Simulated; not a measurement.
**AlP at fixed geometry**

The system is AlP, a database entry, slightly rescaled. Wanted, at the geometry given: its forces and stress, its levels, and how its atoms share the electrons.

Program: an electronic-structure code. Level of theory: DFT, PBE, no spin polarisation, plane waves, PAW. These are calculated values, not measurements.

### Step 1. The system as given

The structure is cubic, space group F-43m (No. 216). Conventional cell: a = 5.503 Å, b = 5.503 Å, c = 5.503 Å, α = 90.00°, β = 90.00°, γ = 90.00°. Around Al (site symmetry -43m) lie 4 P at 2.38 Å. P (site symmetry -43m) has 4 Al at 2.38 Å as nearest neighbours.

Coordinates:

```
Al P
1.0
     0.00000    2.75166    2.75166
     2.75166    0.00000    2.75166
     2.75166    2.75166    0.00000
Al P
1 1
Direct
  0.00000 0.00000 0.00000
  0.25000 0.25000 0.25000
```

It is a restart: the density comes from an earlier run on this cell.

### Step 2. The calculation

Input file input.yaml:

```yaml
crystal:
  lattice:
    - [0.0, 2.751661, 2.751661]
    - [2.751661, 0.0, 2.751661]
    - [2.751661, 2.751661, 0.0]
  atoms:
    - { symbol: Al, position: [0.0, 0.0, 0.0] }
    - { symbol: P, position: [0.25, 0.25, 0.25] }
  symmetry: { tolerance: 0.0003 }
kpoints:
  mp_grid: { grid: [8, 8, 8], shift: [0, 0, 0] }
  band_path:
    path:
      - [0.0, 0.0, 0.0]
      - [-0.5, -0.5, 0.0]
      - [-0.375, -0.375, 0.25]
      - [-0.375, 0.0, 0.375]
      - [0.0, 0.0, 0.0]
      - [0.0, 0.0, 0.5]
      - [-0.5, -0.25, 0.25]
      - [-0.5, -0.5, 0.0]
    npoints: 8
magnetization:
  spin_polarized: false
scf:
  occupations: { method: fermi_dirac }
  lower_state_search: "off"
  max_iter: 200
hamiltonian:
  pseudopotentials: { kind: paw }
  xc: pbe
basis:
  ecutwfc: 420
  fft_grid_basis: typed
output:
  forces: true
  stress: true
  eigenvalues: true
  bader: true
  populations: true
  elf: true
  write_potential: true
  volumetric_format: npy
  dos:
    e_range: [-12, 8]
    de: 0.05
    projected: { site_lists: { Al: [Al], P: [P] } }
checkpoint:
  read: saved_state
```

**Question.** What will these runs give? Wanted: largest force; pressure; gap; least direct gap; Bader charges.

As calculated:

```
                                      quantity                value
                                 largest force           0.000 eV/Å
                                      pressure              0.2 GPa
formation energy (elements from separate runs)        -0.63 eV/atom
                           gap (mesh and path)    1.63 eV, indirect
                              least direct gap              3.11 eV
                                 Bader charges  Al +2.09, P -2.09 e
```

**Reading.** It is gapped: 1.63 eV, with the least direct gap at 3.11 eV; within 0.7 eV of the edges the states project mainly on P p (83 %) and Al p (14 %) below and Al p (54 %) and P s (19 %) above. A semilocal functional usually gives too small a gap. Set against separate runs on the elements (Al fcc, P black phosphorus), it forms at -0.63 eV per atom, so it holds against falling apart into elements. Al loses most charge (+2.09 e on average) and P gains most (-2.09 e). At 0.2 GPa the volume is near equilibrium.

Against the measured gap of AlP, 2.505 eV (indirect; 4.2 K; a printed reference work, data compilation), the calculated 1.63 eV is off by -35.0 %. The calculation is for zero temperature, without spin-orbit coupling, at a pressure of 0.2 GPa, and reads a Kohn-Sham gap on the points sampled.

**Sources of the measured values.**

From a printed reference work, data compilation, for a bulk crystal of AlP at 4.2 K: band gap 2.505 eV (indirect).

Cost: the run behind this (2 atoms in its input) needed 17 s (wall time) on one thread (processor not recorded). The program was a development build.
